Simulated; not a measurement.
TeMoF3, a cell with a point defect

```
F Mo Te
1.0
     4.76669    0.01080    0.00138
     0.01080    4.82508    0.02918
     0.00138    0.02918    4.83710
F Mo Te
3 1 1
Direct
  0.49654 0.99665 0.00547
  0.02617 0.40018 0.06918
  0.95196 0.05595 0.42500
  0.01675 0.99818 0.01005
  0.48599 0.42738 0.55153
```

Level: PBE, spin-orbit coupling; 420 eV; 4×4×4 (shifted by 0.5, 0, 0.5 steps) mesh; fermi-dirac occupations (width 0.049 eV); the program, fixed geometry.

Magnetic state (reached from a saved solution, and it need not be the lowest): Mo4 along (-0.30, 0.27, 0.91), Te5 along (0.29, -0.29, -0.91).

- Forces: The largest is on F3: 1.30 eV/Å, components (0.31, -1.17, -0.50). It makes 58° with the line to a nearest neighbour, Mo4 at 2.05 Å.
- At the Fermi level: It is a metal, with about 2.7 states/eV a cell as the mean within 0.25 eV of the Fermi level, mostly Te p (52 %) and Mo d (32 %).
- Moments: Mo4 2.83, Te5 1.73 μB of spin moment in Bader basins; net size 1.16 μB a cell.
- Stress: The pressure is -6.3 GPa (compression positive), so with the atoms held at these fractions the cell would first shrink; the forces are large, so a full relaxation may end otherwise. The principal stresses -10.3, -6.6, -2.2 GPa differ, so its shape would change too.
- Formation energy: -0.83 eV an atom against the elements' usual phases (free molecules for gases, crystals otherwise, with no correction for O₂ or N₂), so it is bound against them; other compounds may still compete. Relaxing would lower it.

Origin: a cell with a point defect, so it need not be a known compound. Caveats: the k mesh is coarse if the cell is a metal; the SCF threshold is loose for a stress.

Cost: the run behind this (5 atoms in its input) took 3.4 min of wall time on 2 threads (processor not recorded). The program was a development build.
